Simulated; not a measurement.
**ZrO2 under strain — coordination and 17O quadrupole coupling**

Cell: an entry of the Crystallography Open Database (COD), relaxed with PBE at fixed cell and then changed (z stretched by 2 %, ions relaxed).

```xyz
12
Lattice="5.2600 0.0000 0.0000 0.0000 5.0680 0.0000 0.0000 0.0000 5.1785" Properties=species:S:1:pos:R:3 pbc="T T T"
Zr    5.0978    3.7170    3.8891
Zr    0.1622    1.3510    1.2998
Zr    2.4678    1.3510    3.8891
Zr    2.7922    3.7170    1.2998
O     3.3395    4.7289    4.6316
O     1.9205    0.3391    2.0424
O     0.7095    0.3391    4.6316
O     4.5505    4.7289    2.0424
O     4.0513    2.3461   -0.0072
O     1.2087    2.7219    2.5821
O     1.4213    2.7219   -0.0072
O     3.8387    2.3461    2.5821
```

Sites (sets of like atoms) are named by element and the number of their first atom in this list.

All values are calculated (DFT, PBE, plane waves and PAW, scalar-relativistic, 420 eV cutoff, Γ-centred 6×6×6 k-points, Fermi–Dirac smearing 0.02 eV), not measured.

Q(17O) = -25.58 mb.

Question: Rank these O sites by |C_Q|, smallest first.
A. O9: 4 Zr at 2.14–2.27 Å
B. O5: 3 Zr at 2.04–2.18 Å; also 1 Zr at 3.26 Å

Answer: A (1.15 MHz, η = 0.33), B (1.66 MHz, η = 0.67).

Like point charges on the first shell alone (each adding as 1/d³) would give the same order.

Without spin–orbit coupling (the program notes it for Zr) the gradients can shift by some per cent, and by up to a factor of two, as the program warns.

Timing: the run behind this (12 atoms in its input) took 17 s (wall time) on 4 threads of AMD EPYC 9R45 (Zen 5), with a peak memory of 0.89 GiB. Launch command: `dft run input.yaml --threads 4 --pin off --max-ram 8192MiB --backend cpu --events-out ev --progress --plain --runs-dir out`. The host was shared with other jobs. The program was a development build.
